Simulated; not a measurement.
**MoSe2: the effect of exact exchange**

The system is MoSe2.

```xyz
3
Lattice="0.0000 3.1517 3.1517 3.1517 0.0000 3.1517 3.1517 3.1517 0.0000" Properties=species:S:1:pos:R:3 pbc="T T T"
Mo    0.0000    0.0000    0.0000
Se    1.5759    1.5759    1.5759
Se    4.7276    4.7276    4.7276
```

Measurements of this composition are mostly on another form, of space group No. 194.

Alike in all runs:

| Quantity | Value |
| --- | --- |
| Program | unnamed code |
| Task | single point |
| Functional | HSE06 form with a typed share of exact exchange |
| Potentials or basis | built-in PAW |
| Cutoff | 420 eV (not typed: the program's choice for these potentials) |
| k mesh | 4 × 4 × 4 |
| Occupations | fermi-dirac, width 0.05 eV |
| Spin | no spin polarisation |

| exact exchange | pressure (GPa) |
| --- | --- |
| 0.05 | -6.2 |
| 0.1 | ? |
| 0.15 | -7.8 |
| 0.2 | -8.6 |

**Question.** What does the run with exact exchange 0.1 give?

**Answer.** Pressure -7.0 GPa.

Worked out: A straight line through the other rows of the pressure, of slope -16 GPa per unit of exact exchange, gives -7.0 GPa, against the run's -7.0.

Caveats: all runs use coarse meshes; the PAW data sets come from PBE, with cores solved anew for the run's functional, which leaves a small shift of forces and pressure; the thresholds are loose for stress.

Run times: 4 timed runs behind this (inputs of 3 atoms) took 25 to 29 s of wall time each, on one thread of Intel Xeon at 2.3 GHz. Launch command: `dft run input.yaml --threads 1 --pin off --max-ram 3584MiB --backend cpu --events-out ev --progress --plain --runs-dir out`. The hosts were shared with other jobs. The program was a development build.
